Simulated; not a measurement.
Theory: DFT PBE, scalar-relativistic, plane waves, PAW. Cutoff 420 eV, Γ-centred meshes of about 0.25 Å⁻¹ or finer for metals and 0.3 Å⁻¹ for insulators (2π included), Gaussian smearing. No spin polarisation.

Temperature and zero-point effects are left out.

Two forms of Cd3TePb4 were relaxed alike.

A.

```yaml
crystal:
  lattice:
    - [4.47572, 0.00000, 0.00000]
    - [0.00000, 4.47572, 0.00000]
    - [0.00000, 0.00000, 12.67638]
  atoms:
    - { symbol: Cd, position: [0.50000, 0.50000, 0.24467] }
    - { symbol: Cd, position: [0.00000, 0.00000, 0.00000] }
    - { symbol: Cd, position: [0.50000, 0.50000, 0.75533] }
    - { symbol: Te, position: [0.00000, 0.00000, 0.50000] }
    - { symbol: Pb, position: [0.00000, 0.00000, 0.24828] }
    - { symbol: Pb, position: [0.50000, 0.50000, 0.00000] }
    - { symbol: Pb, position: [0.00000, 0.00000, 0.75172] }
    - { symbol: Pb, position: [0.50000, 0.50000, 0.50000] }
```

B.

```yaml
crystal:
  lattice:
    - [6.32691, 0.00000, 0.00000]
    - [0.00000, 6.32691, 0.00000]
    - [0.00000, 0.00000, 6.32691]
  atoms:
    - { symbol: Cd, position: [0.00000, 0.00000, 0.50000] }
    - { symbol: Cd, position: [0.00000, 0.50000, 0.00000] }
    - { symbol: Cd, position: [0.50000, 0.00000, 0.00000] }
    - { symbol: Te, position: [0.50000, 0.50000, 0.50000] }
    - { symbol: Pb, position: [0.00000, 0.00000, 0.00000] }
    - { symbol: Pb, position: [0.50000, 0.50000, 0.00000] }
    - { symbol: Pb, position: [0.50000, 0.00000, 0.50000] }
    - { symbol: Pb, position: [0.00000, 0.50000, 0.50000] }
```

Problem. Which placement of the atoms is lower in energy, and by how much?

Solution. They are level within the accuracy (2 meV/atom apart, with B the lower in these runs). The two share one framework of sites and differ in which element sits where. A has space group P4/mmm (No. 123), 31.7 Å³/atom and no gap on its mesh; B has space group Pm-3m (No. 221), 31.7 Å³/atom and no gap. Counting Cd or Pb atoms around Te (for each partner element, those within 1.25 times its shortest distance or 1.15 times the sum of covalent radii, where it is the nearest in units of that sum or under 1.3), A and B both have Te 6. Even the lower one lies +0.05 eV/atom against the reference forms of the elements (uncorrected), so neither is stable at this level. In A, Cd on a site of symmetry 4mm has 6 Pb at 3.10–3.24 Å; Te is surrounded by 6 Pb at 3.16–3.19 Å; around Pb on a site of symmetry 4mm lie 5 Cd at 3.15–3.17 Å and 1 Te at 3.19 Å; 3 more sites not described. In B, around Cd lie 6 Pb at 3.16 Å; Te is surrounded by 6 Pb at 3.16 Å; Pb on a site of symmetry m-3m has 6 Cd at 3.16 Å; 1 more site not described. Both come from trial cells of a structure search, whose lowest cell (Fmm2, 29.6 Å³/atom) lies 52 meV/atom below the lower of the two.

The k mesh leaves some 4 meV/atom of noise in the energy of each metallic cell. These runs have no spin–orbit coupling, which can matter for Pb and Te. Cells relaxed within their symmetry can be saddle points.

Run times: 3 of the runs behind this (PBE cell relaxation; inputs of 8 atoms) took 2.5 to 11 min of wall time each, on 1 to 4 threads of Intel Xeon at 2.7 GHz. Launch command of the longest: `dft run input.yaml --threads 4 --pin off --max-ram 10240MiB --backend cpu --events-out ev --progress --plain --runs-dir out`. The hosts were shared, so the times are rough. The program was a development build.
